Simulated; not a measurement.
# H on a two-dimensional sheet of Si of the honeycomb type: an adsorbate moved over the surface, part 2 of 4

Aim: map the energy of H on a two-dimensional sheet of Si of the honeycomb type (8 atoms of substrate and one adsorbate in a 2 × 2 cell) over two coordinates, and find its wells, ridges and stiffness.

DFT PBE+D3(BJ), scalar-relativistic, plane waves, PAW. The steps go on from the part before.

### Step 8. Grid point (0/6, 3/6) of the map's two axes

Input file input.yaml:

```yaml
crystal:
  lattice:
    - [7.6950509495, 0.0, 0.0]
    - [-3.8475254748, 6.6641096057, 0.0]
    - [0.0, 0.0, 15.9707979143]
  atoms:
    - { symbol: Si, position: [0.1666666667, 0.3333333333, 0.279935789] }
    - { symbol: Si, position: [0.1666666667, 0.8333333333, 0.279935789] }
    - { symbol: Si, position: [0.6666666667, 0.3333333333, 0.279935789] }
    - { symbol: Si, position: [0.6666666667, 0.8333333333, 0.279935789] }
    - { symbol: Si, position: [0.3333333333, 0.1666666667, 0.2504571169] }
    - { symbol: Si, position: [0.3333333333, 0.6666666667, 0.2504571169] }
    - { symbol: Si, position: [0.8333333333, 0.1666666667, 0.2504571169] }
    - { symbol: Si, position: [0.8333333333, 0.6666666667, 0.2504571169] }
    - { symbol: H, position: [0.1666666667, 0.5833333333, 0.3354131987], spin: 1.0 }
basis:
  ecutwfc: 420
kpoints:
  mp_grid: { grid: [6, 6, 1] }
hamiltonian:
  xc: pbe
  pseudopotentials: { kind: paw, paw: { folder: soft_1 } }
  dispersion: d3bj
scf:
  occupations: { method: gaussian, width: 0.1 }
output:
  forces: true
  eigenvalues: true
  populations: true
magnetization:
  spin_polarized: true
relax:
  adjacent_minimum: "off"
  f_tol: 0.025
  max_steps: 16
  constraints: [{ sites: [0, 1, 2, 3, 4, 5, 6, 7] }, { sites: [8], fix: xy }]
efield:
  axis: 3
  dipole_correction: true
  ramp_width: 0.04
```

Command:

```console
$ dft run input.yaml --threads 1 --pin off --max-ram 3072MiB --backend cpu --events-out ev --progress --plain --runs-dir out
```

What it wrote:

```text
Warning: RAYON_NUM_THREADS=1 ignored (pool sized by the plan → 1); use --threads N
Engine: dft, aarch64-unknown-linux-gnu
Pseudopotentials: kind: paw
Pseudopotential: Si, paw, valence charge 4, recommended cutoff 420 eV (normal), <dir>
Pseudopotential: H, paw, valence charge 1, recommended cutoff 420 eV (normal), <dir>
Functional definition: PBE
  parameter kappa = 0.804
  parameter beta = 0.06672455060314922
  exchange = pbe_x(kappa = kappa, mu = beta*pi^2/3)
  correlation = pbe_c(beta = beta)
Crystal: 9 atoms, lattice volume = 818.993 Å³
Basis set: ecut = 420 eV, 15995 PW (Γ), exchange–correlation on 108×108×216 points (8 copies of the dense FFT grid, shifted against one another)
Bands: 26, of which v1, the nominal top of the filled ones, is band 17 counted from 1 (16 counted from 0)
Symmetry: 2 space group operations
k-points: 13 of 36 (time reversal used)
Non-local potential: Si, projectors of the file, l = 0: 2, l = 1: 2, l = 2: 1
Non-local potential: H, projectors of the file, l = 0: 2, l = 1: 1
PAW form: soft (Blöchl's): semilocal exchange-correlation on the pseudo side does not see the compensation charge
PAW one-centre angular grid: Si, 110 points (default); XC on 64 Gauss nodes
PAW one-centre angular grid: H, 110 points (default); XC on 64 Gauss nodes
Initial density: superposition of atomic densities (neutral atoms: chi_scale 0, normalization atom)
Starting moments: Σ|m| = 1 μB on 1 of 9 sites
Initial wavefunctions: pseudopotential atomic-orbital guess
Functional: x = pbe(κ = 0.804, μ = 0.2195149727645171), c = pbe(β = 0.06672455060314922)
SCF iter   1: F=—  HF=-5098.253052 eV  |F-HF|=—  |Δ(HF+E_count)|=         —  Δρ=1.17e-2 (↑1.07e-2 ↓1.17e-2)  dr2=4.10e0  dr2_m=1.47e-1  M=0.374 μB ∫|m|=0.539 μB  β_m=0.30  ethr=3.10e-3  p=-0.000 e·Å  D=-2.84e-7 V/Å  ΔV_dip=0.00 eV  dr2_dipole=1.15e-7  V_vac-E_F(+/−)=5.70/5.70 eV  ⟨swp⟩=15.2  Hψ=6087  notcnv=0
efield: sawtooth ramp at fractional position 0.7729 (placed from the atoms, in the widest stretch of the axis that holds none; the zero of the levels goes with the place), width 0.0400; the density the first Hamiltonian is built on has a dipole p = -0.000 e·Å; the dipole correction subtracts the counter field D = -2.84e-7 V/Å, which shifts the + side's vacuum level by +0.00 eV against the − side's; the planar-averaged density in the ramp window peaks in size at 3.7e-7 e/Å³
preconditioner: auto → LDOS  [metal: Δε(μ)=0.019 eV  Ē_g=7.568 eV  σ=0.100 eV  W_gap=0.11  n_scr=50 (ndim 8)  ℏωp=7.5 eV  f_vac=0.633  D(μ)=3.09/eV (n_scr^D=4)]
spin=Collinear: LDOS preconditioning applied to the charge; magnetization (m = ρ↑ − ρ↓) channel mixes plain (no charge-response kernel on spin).
SCF iter   2: F=—  HF=-5097.785502 eV  |F-HF|=—  |Δ(HF+E_count)|=   4.68e-1  Δρ=8.80e-3 (↑7.13e-3 ↓8.80e-3)  dr2=1.85e0  dr2_m=1.12e-1  M=0.273 μB ∫|m|=0.423 μB  β_m=0.30  ethr=3.10e-3  p=-0.016 e·Å  D=-3.62e-3 V/Å  ΔV_dip=0.06 eV  dr2_dipole=3.09e-5  V_vac-E_F(+/−)=5.35/5.29 eV  ⟨swp⟩=3.0  Hψ=1433  notcnv=0  defer=58  κ⁻¹=1.0e0(r=1)
SCF iter   3: F=—  HF=-5097.390477 eV  |F-HF|=—  |Δ(HF+E_count)|=   3.95e-1  Δρ=4.69e-3 (↑2.39e-3 ↓4.69e-3)  dr2=1.46e-1  dr2_m=7.67e-2  M=0.241 μB ∫|m|=0.365 μB  β_m=0.30  ethr=3.10e-3  p=-0.031 e·Å  D=-6.81e-3 V/Å  ΔV_dip=0.11 eV  dr2_dipole=3.98e-4  V_vac-E_F(+/−)=4.63/4.52 eV  ⟨swp⟩=3.1  Hψ=1506  notcnv=0  defer=62  κ⁻¹=1.0e-2(r=2)
SCF iter   4: F=—  HF=-5097.477227 eV  |F-HF|=—  |Δ(HF+E_count)|=   8.68e-2  Δρ=3.69e-3 (↑1.70e-3 ↓3.69e-3)  dr2=5.88e-2  dr2_m=5.07e-2  M=0.207 μB ∫|m|=0.317 μB  β_m=0.30  ethr=4.43e-4  p=-0.009 e·Å  D=-1.88e-3 V/Å  ΔV_dip=0.03 eV  dr2_dipole=3.27e-4  V_vac-E_F(+/−)=4.54/4.51 eV  ⟨swp⟩=2.6  Hψ=1325  notcnv=0  defer=67  κ⁻¹=4.9e-3(r=3)
SCF iter   5: F=—  HF=-5097.526577 eV  |F-HF|=—  |Δ(HF+E_count)|=   4.93e-2  Δρ=3.03e-3 (↑1.22e-3 ↓3.03e-3)  dr2=4.40e-2  dr2_m=3.21e-2  M=0.179 μB ∫|m|=0.279 μB  β_m=0.30  ethr=1.78e-4  p=-0.005 e·Å  D=-1.12e-3 V/Å  ΔV_dip=0.02 eV  dr2_dipole=5.54e-4  V_vac-E_F(+/−)=4.51/4.49 eV  ⟨swp⟩=1.7  Hψ=737  notcnv=0  defer=67  κ⁻¹=2.0e-4(r=4)
SCF iter   6: F=—  HF=-5097.550946 eV  |F-HF|=—  |Δ(HF+E_count)|=   2.44e-2  Δρ=2.19e-3 (↑1.20e-3 ↓2.19e-3)  dr2=1.28e-2  dr2_m=2.11e-2  M=0.161 μB ∫|m|=0.250 μB  β_m=0.30  ethr=1.33e-4  p=-0.008 e·Å  D=-1.72e-3 V/Å  ΔV_dip=0.03 eV  dr2_dipole=9.15e-5  V_vac-E_F(+/−)=4.47/4.44 eV  ⟨swp⟩=1.7  Hψ=796  notcnv=0  defer=67  κ⁻¹=1.1e-5(r=5)
SCF iter   7: F=—  HF=-5097.565978 eV  |F-HF|=—  |Δ(HF+E_count)|=   1.50e-2  Δρ=1.61e-3 (↑1.12e-3 ↓1.61e-3)  dr2=3.09e-3  dr2_m=1.39e-2  M=0.146 μB ∫|m|=0.226 μB  β_m=0.30  ethr=3.87e-5  p=-0.008 e·Å  D=-1.75e-3 V/Å  ΔV_dip=0.03 eV  dr2_dipole=2.87e-5  V_vac-E_F(+/−)=4.44/4.41 eV  ⟨swp⟩=2.0  Hψ=943  notcnv=0  defer=69  κ⁻¹=7.7e-6(r=6)
SCF iter   8: F=—  HF=-5097.576466 eV  |F-HF|=—  |Δ(HF+E_count)|=   1.05e-2  Δρ=1.22e-3 (↑9.84e-4 ↓1.22e-3)  dr2=7.94e-4  dr2_m=9.06e-3  M=0.132 μB ∫|m|=0.204 μB  β_m=0.66  ethr=9.38e-6  p=-0.008 e·Å  D=-1.75e-3 V/Å  ΔV_dip=0.03 eV  dr2_dipole=1.64e-5  V_vac-E_F(+/−)=4.45/4.42 eV  ⟨swp⟩=2.1  Hψ=1023  notcnv=0  defer=70
Mixer restart at iter 8: flushing history
spin-set hold released at iteration 8 (site moments contracting): the magnetisation degrees of freedom join the quasi-Newton model from the next iteration; the mixer history was flushed
SCF iter   9: F=—  HF=-5097.588853 eV  |F-HF|=—  |Δ(HF+E_count)|=   1.24e-2  Δρ=7.54e-4 (↑5.10e-4 ↓7.54e-4)  dr2=7.84e-4  dr2_m=2.97e-3  M=0.102 μB ∫|m|=0.162 μB  β_m=0.50  ethr=2.41e-6  p=-0.008 e·Å  D=-1.87e-3 V/Å  ΔV_dip=0.03 eV  dr2_dipole=1.27e-5  V_vac-E_F(+/−)=4.45/4.42 eV  ⟨swp⟩=3.0  Hψ=1295  notcnv=0  defer=69
density mixer auto → msr1: a metal under ldos (density of states about μ 0.43 of a free-electron gas's, 50 screened modes)
SCF iter  10: F=—  HF=-5097.595498 eV  |F-HF|=—  |Δ(HF+E_count)|=   6.65e-3  Δρ=1.51e-4 (↑1.26e-4 ↓1.51e-4)  dr2=3.21e-4  dr2_m=9.06e-5  M=0.050 μB ∫|m|=0.089 μB  β_m=0.75  ethr=2.38e-6  p=-0.010 e·Å  D=-2.12e-3 V/Å  ΔV_dip=0.03 eV  dr2_dipole=2.54e-6  V_vac-E_F(+/−)=4.46/4.43 eV  ⟨swp⟩=3.1  Hψ=1428  notcnv=0  defer=69
SCF iter  11: F=—  HF=-5097.596203 eV  |F-HF|=—  |Δ(HF+E_count)|=   7.05e-4  Δρ=5.95e-5 (↑5.04e-5 ↓5.95e-5)  dr2=6.47e-5  dr2_m=1.34e-5  M=0.024 μB ∫|m|=0.047 μB  β_m=0.78  ethr=9.73e-7  p=-0.010 e·Å  D=-2.15e-3 V/Å  ΔV_dip=0.03 eV  dr2_dipole=7.30e-7  V_vac-E_F(+/−)=4.46/4.43 eV  ⟨swp⟩=2.0  Hψ=1067  notcnv=0  defer=69
SCF iter  12: F=—  HF=-5097.596271 eV  |F-HF|=—  |Δ(HF+E_count)|=   6.85e-5  Δρ=3.08e-5 (↑3.08e-5 ↓2.66e-5)  dr2=1.16e-5  dr2_m=4.93e-6  M=0.013 μB ∫|m|=0.028 μB  β_m=0.88  ethr=4.73e-8  p=-0.010 e·Å  D=-2.20e-3 V/Å  ΔV_dip=0.04 eV  dr2_dipole=3.42e-8  V_vac-E_F(+/−)=4.46/4.43 eV  ⟨swp⟩=17.2  Hψ=5622  notcnv=0
SCF iter  13: F=—  HF=-5097.596304 eV  |F-HF|=—  |Δ(HF+E_count)|=   3.25e-5  Δρ=1.62e-5 (↑1.55e-5 ↓1.62e-5)  dr2=4.06e-6  dr2_m=1.66e-6  M=0.007 μB ∫|m|=0.015 μB  β_m=0.89  ethr=3.53e-8  p=-0.010 e·Å  D=-2.22e-3 V/Å  ΔV_dip=0.04 eV  dr2_dipole=7.23e-11  V_vac-E_F(+/−)=4.46/4.43 eV  ⟨swp⟩=9.0  Hψ=3572  notcnv=0
SCF iter  14: F=—  HF=-5097.596313 eV  |F-HF|=—  |Δ(HF+E_count)|=   9.57e-6  Δρ=8.69e-6 (↑7.94e-6 ↓8.69e-6)  dr2=5.34e-7  dr2_m=4.58e-7  M=0.004 μB ∫|m|=0.008 μB  β_m=0.95  ethr=1.23e-8  p=-0.010 e·Å  D=-2.22e-3 V/Å  ΔV_dip=0.04 eV  dr2_dipole=2.89e-9  V_vac-E_F(+/−)=4.46/4.43 eV  ⟨swp⟩=7.3  Hψ=3230  notcnv=0
SCF iter  15: F=—  HF=-5097.596316 eV  |F-HF|=—  |Δ(HF+E_count)|=   2.72e-6  Δρ=5.05e-6 (↑5.05e-6 ↓4.15e-6)  dr2=3.66e-7  dr2_m=1.26e-7  M=0.002 μB ∫|m|=0.005 μB  β_m=0.97  ethr=1.62e-9  p=-0.010 e·Å  D=-2.21e-3 V/Å  ΔV_dip=0.04 eV  dr2_dipole=4.29e-10  V_vac-E_F(+/−)=4.46/4.43 eV  ⟨swp⟩=6.3  Hψ=2887  notcnv=0
SCF iter  16: F=—  HF=-5097.596317 eV  |F-HF|=—  |Δ(HF+E_count)|=   8.43e-7  Δρ=2.80e-6 (↑2.80e-6 ↓2.07e-6)  dr2=1.26e-7  dr2_m=2.99e-8  M=0.001 μB ∫|m|=0.002 μB  β_m=0.93  ethr=1.11e-9  p=-0.010 e·Å  D=-2.21e-3 V/Å  ΔV_dip=0.04 eV  dr2_dipole=2.09e-9  V_vac-E_F(+/−)=4.46/4.43 eV  ⟨swp⟩=6.1  Hψ=2612  notcnv=0
SCF iter  17: F=-5097.596317 eV  HF=-5097.596317 eV  |F-HF|=2.02e-8  |Δ(HF+E_count)|=   3.06e-7  Δρ=9.04e-7 (↑9.04e-7 ↓7.41e-7)  dr2=1.58e-8  dr2_m=3.66e-9  M=0.000 μB ∫|m|=0.001 μB  ethr=3.81e-10  p=-0.010 e·Å  D=-2.21e-3 V/Å  ΔV_dip=0.04 eV  dr2_dipole=1.69e-10  V_vac-E_F(+/−)=4.46/4.43 eV  ⟨swp⟩=4.7  Hψ=2168  notcnv=0
WARN: the starting moments were not kept: the SCF closed with an absolute magnetisation of 5.8e-4 μB, where they sum to 1 μB in size (1 site). That is at most 0.1 of that sum. Measured as dr2_m measures the in/out step, that magnetisation stands 1.3e-8 eV from none, at or under the dr2_threshold of 1.6e-5 eV: it is no larger than a step whose dr2_m would equal this threshold. The system may hold no moment; this SCF shows only that its start led to no more than that. To try another start: raise the starting moments (crystal.atoms[].spin, magnetization.per_species, magnetization.initial_magnetization, or on a non-collinear deck that types none of these the spinor_matrix: blocks that start its atoms; where the total moment is fixed, keep their sum and leave initial_magnetization as it is; typed ones take the place of any that the run laid by itself, positive ones on a crystal's lanthanoids without a Hubbard term where scf.initial_density.shell_occupations: [] is typed) or, if the notice of its spin-set hold's release reads "site moments contracting" or "site moments show no strong build", lengthen the hold (scf.mixing.spin_hold: { on: { confirm: 4 } }). Each may lead to a state that holds a moment. A second SCF, from the converged charge density, with the starting moments and any scf.initial_density.shell_occupations laid on it anew, would have followed, and was not run: the deck does not ask for one (magnetization.retry_lost_moments is false, the default). To let it run, set magnetization.retry_lost_moments: true and run the deck again, where that key's refused combinations let it; where memory then withholds it, that run's warning says so.
SCF 1 converged in 17 iterations: F = -5097.596317 eV  dr2 = 1.58e-8
relax step   1: F+E_penalty+E_count = -5097.59631709 eV  Δ(F+E_penalty+E_count) = +0.000e0 eV  max|allowed force component| = 9.373e-2 eV/Å  Δτ_max = 0.0000 Å  (17 SCF iters, dr2 threshold 1.56e-5 eV, accepted)
[... 22 lines left out ...]
relax step   2: F+E_penalty+E_count = -5097.59765605 eV  Δ(F+E_penalty+E_count) = -1.339e-3 eV  max|allowed force component| = 5.437e-2 eV/Å  Δτ_max = 0.0182 Å  (9 SCF iters, accepted)
[... 22 lines left out ...]
relax step   3: F+E_penalty+E_count = -5097.59843439 eV  Δ(F+E_penalty+E_count) = -7.783e-4 eV  max|allowed force component| = 6.932e-3 eV/Å  Δτ_max = 0.0259 Å  (11 SCF iters, accepted)
SCF converged after 11 iterations
Magnetization: 0.0000 μB (16.5000 up, 16.5000 down)
Absolute magnetization: 0.0001 μB (∫|ρ↑−ρ↓|, with the PAW one-centre terms)
Spin contamination: 0.0000 ħ² per cell (⟨S²⟩ above its minimum at these occupations)
Per-site moments (μB) at R_I (Å): [(2.2826551039182642e-6, 0.8814431836586283), (2.2826551038943466e-6, 0.881443183658629), (3.6791742225415418e-6, 0.9366688618343115), (3.5470621305979383e-6, 0.936668861834311), (-7.587003350262945e-7, 0.9366688618343113), (-3.7281001647882446e-7, 0.7374744678226703), (-2.1720690333410702e-6, 0.9366688618343115), (-2.172069033343398e-6, 0.936668861834311), (2.938891469605611e-6, 0.7374744678226703)]
Free energy (F): -5097.598434 eV
Harris-Foulkes:  -5097.598434 eV  (|F-HF|=7.62e-10)
Internal energy: -5097.583730 eV  (E = F + TS)
E sigma→0 (E₀):  -5097.591082 eV
Entropy (-TS):   -0.014704 eV (-1.634 meV/atom)
Fermi energy:    -2.263285 eV
Dipole field:    D = -0.002874 V/Å  (p = -0.013010 e·Å, saw-weighted, corrected)
Work function:   Φ+ = 4.4709 eV   Φ− = 4.4250 eV
Levels:          The Fermi level and band energies are counted from a zero that moves with the ramp; work functions are not
--- Per-component energies (eV) ---
  E_band       = -244.069016
  E_kinetic    = 328.107212
  E_local      = -3915.816271  (includes V_loc(G=0)·N_el)
  E_nonlocal   = 184.212251
  E_hartree    = 1777.634848
  E_xc         = -453.560052
  E_vxc        = -383.552080  (∫ρ·V_xc dr)
  E_paw        = -4091.967606  (= ΣΔE_a)
  E_vpaw       = -12.250711  (= ΣTr[D̂ρ^β])
  E_aug_tail   = -0.000501  (compensation charges beyond the density's cutoff)
  E_efield     = 0.000019  (sawtooth field / dipole correction)
  E_vefield    = -0.038634  (∫n·V_field dr)
  E_ewald      = 1075.356462
  E_disp       = -1.550091  (pairwise vdW)
  E_smearing   = -0.014704  (= −TS)
  E_closure    = -0.000000  (closes the sum)
  Σ components = -5097.598434   (vs F -5097.598434, Δ=0.00e0)
--- Forces (eV/Å), atoms counted from 1 ---
  atom   1  Si    -0.06315829    -0.21660386    -0.03161793
  atom   2  Si    -0.21916359     0.05360525    -0.03161793
  atom   3  Si     0.29862114     0.17240899     0.12758918
  atom   4  Si     0.42526666     0.24552782     0.22347115
  atom   5  Si    -0.07552691    -0.04360548    -0.18850143
  atom   6  Si    -0.22089442    -0.12753345    -0.10473583
  atom   7  Si    -0.27970288    -0.10595728    -0.00075695
  atom   8  Si    -0.23161313    -0.18925116    -0.00075695
  atom   9  H      0.36617276     0.21140994     0.00693167
  max |Σ_I F_I| component: 4.97e-6 eV/Å
--- Band table (eV; the first three rows and the last of 26) ---
  k-point 0 ↑: bands = ["-13.7722", "-11.7560", "-11.3333", "-11.2319", "-9.9539", "-9.6577", "-9.6405", "-6.5157", "-5.2930", "-5.1175", "-5.0193", "-4.2485", "-3.6673", "-3.6216", "-3.5059", "-3.3813", "-2.5881", "-1.8562", "-1.8324", "-1.5008", "-1.3643", "-1.2824", "-0.4571", "-0.0270", "0.3805", "0.5553"]
[... 3 lines left out ...]
--- Relaxed structure (3 steps of the walk, 3 accepted, 0 SCFs on fresh bases) ---
  F+E_penalty+E_count = -5097.59843439 eV   max|allowed force component| = 6.932e-3 eV/Å
  atoms:
    - { symbol: Si, position: [0.16666666669999997, 0.33333333335, 0.279935789] }
    - { symbol: Si, position: [0.1666666667, 0.8333333333500001, 0.279935789] }
    - { symbol: Si, position: [0.6666666667, 0.33333333335, 0.279935789] }
    - { symbol: Si, position: [0.6666666666999999, 0.8333333333499998, 0.279935789] }
    - { symbol: Si, position: [0.3333333332999999, 0.16666666665000004, 0.2504571169] }
    - { symbol: Si, position: [0.33333333330000003, 0.6666666666500001, 0.2504571169] }
    - { symbol: Si, position: [0.8333333332999999, 0.16666666665000004, 0.2504571169] }
    - { symbol: Si, position: [0.8333333332999999, 0.6666666666500001, 0.2504571169] }
    - { symbol: H, position: [0.16666666669999997, 0.5833333333499999, 0.33817675481029386] }
--- Löwdin populations: 9 sites ---
  site symbol       q [e]    m [muB]
     0     Si      3.9168     0.0000
     1     Si      3.9168     0.0000
     2     Si      3.9687     0.0000
     3     Si      4.0220     0.0000
     4     Si      3.9820    -0.0000
     5     Si      3.8277    -0.0000
     6     Si      3.9390    -0.0000
     7     Si      3.9390    -0.0000
     8      H      0.9858     0.0000
  spilling = 0.015216 (of n_electrons = 33.000000)
```

It took 4.6 min on 1 thread of Arm Neoverse V1, shared host; peak memory 1 GiB.

The steps of the relaxation:

```csv
step,E - E(step 1) (eV/cell),largest force component (eV/Å)
1,0.0000,0.0937
2,-0.0013,0.0544
3,-0.0021,0.0069
```

Step 1 is the start.

From the log: work function 4.47 eV (top face), 4.42 eV (bottom face); dipole along +c -0.013 e·Å per cell.

(Part 2 of 4 ends here.)
